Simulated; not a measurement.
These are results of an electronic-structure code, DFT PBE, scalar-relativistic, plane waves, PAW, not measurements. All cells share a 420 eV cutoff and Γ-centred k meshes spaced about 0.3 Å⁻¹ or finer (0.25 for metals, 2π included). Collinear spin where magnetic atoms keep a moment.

All energies are static (0 K, no zero-point motion).

Compare these two cells of Sc₄S₃, each relaxed at this level.

A. (ferromagnetic moments up to 0.2 μB)

```cif
data_structure
_symmetry_space_group_name_H-M 'P-3m1'
_symmetry_Int_Tables_number 164
_cell_length_a 3.5295
_cell_length_b 3.5295
_cell_length_c 12.5100
_cell_angle_alpha 90.000
_cell_angle_beta 90.000
_cell_angle_gamma 120.000
_cell_volume 134.96
loop_
_atom_site_label
_atom_site_type_symbol
_atom_site_symmetry_multiplicity
_atom_site_Wyckoff_symbol
_atom_site_fract_x
_atom_site_fract_y
_atom_site_fract_z
_atom_site_occupancy
Sc1 Sc 2 d 0.33333 0.66667 0.37589 1
Sc2 Sc 2 d 0.66667 0.33333 0.89805 1
S1 S 2 c 0.00000 0.00000 0.23797 1
S2 S 1 b 0.00000 0.00000 0.50000 1
```

B. (no moments)

```cif
data_structure
_symmetry_space_group_name_H-M 'Pm-3m'
_symmetry_Int_Tables_number 221
_cell_length_a 5.1432
_cell_length_b 5.1432
_cell_length_c 5.1432
_cell_angle_alpha 90.000
_cell_angle_beta 90.000
_cell_angle_gamma 90.000
_cell_volume 136.05
loop_
_atom_site_label
_atom_site_type_symbol
_atom_site_symmetry_multiplicity
_atom_site_Wyckoff_symbol
_atom_site_fract_x
_atom_site_fract_y
_atom_site_fract_z
_atom_site_occupancy
Sc1 Sc 1 a 0.00000 0.00000 0.00000 1
Sc2 Sc 3 c 0.50000 0.00000 0.50000 1
S1 S 3 d 0.50000 0.00000 0.00000 1
```

**Question.** Which would you expect to be lower, and how large is the difference?

**Answer.** B is lower, by 31 meV/atom. A has space group P-3m1 (No. 164), 19.3 Å³/atom and no gap on its mesh; B has space group Pm-3m (No. 221), 19.4 Å³/atom and no gap. Counting S atoms around Sc (those within 1.25 times the shortest such distance or 1.15 times the sum of covalent radii; a slash parts the counts of unlike sites), A has Sc 3/6 and B has Sc 4/6. Their magnetic states differ too. In A, around Sc on its first site lie 6 S at 2.56–2.67 Å; Sc on its second site is surrounded by 3 S at 2.65 Å; S on a site of symmetry 3m is surrounded by 6 Sc at 2.65–2.67 Å; 1 more site not described. In B, Sc on a site of symmetry m-3m has 6 S at 2.57 Å; around Sc on a site of symmetry 4/mmm lie 4 S at 2.57 Å; S has 6 Sc at 2.57 Å. Both come from trial cells of a structure search, whose lowest cell (R-3m, 19.1 Å³/atom) lies 48 meV/atom below the lower of the two.

Another magnetic order may lie lower. Trial moments fell under 0.15 μB along the way in Pm-3m; another start might hold them. With atoms moved at random, B came back. A had no clear such test and can be a saddle point. Some structure types and database cells were kept out of the candidates from the start, so a known form may be missing.

Wall-clock times with 7 atoms in the input, where recorded: PBE single point, 7.4 s; PBE cell relaxation (3 runs), 17 s to 3.3 min each. They ran on one thread of Intel Xeon 6975P-C (Granite Rapids). Launch command: `dft run input.yaml --threads 1 --pin off --max-ram 2560MiB --backend cpu --events-out ev --progress --plain --runs-dir out`. This isn't a like-for-like benchmark. The hosts were shared with other jobs. The program was a development build.
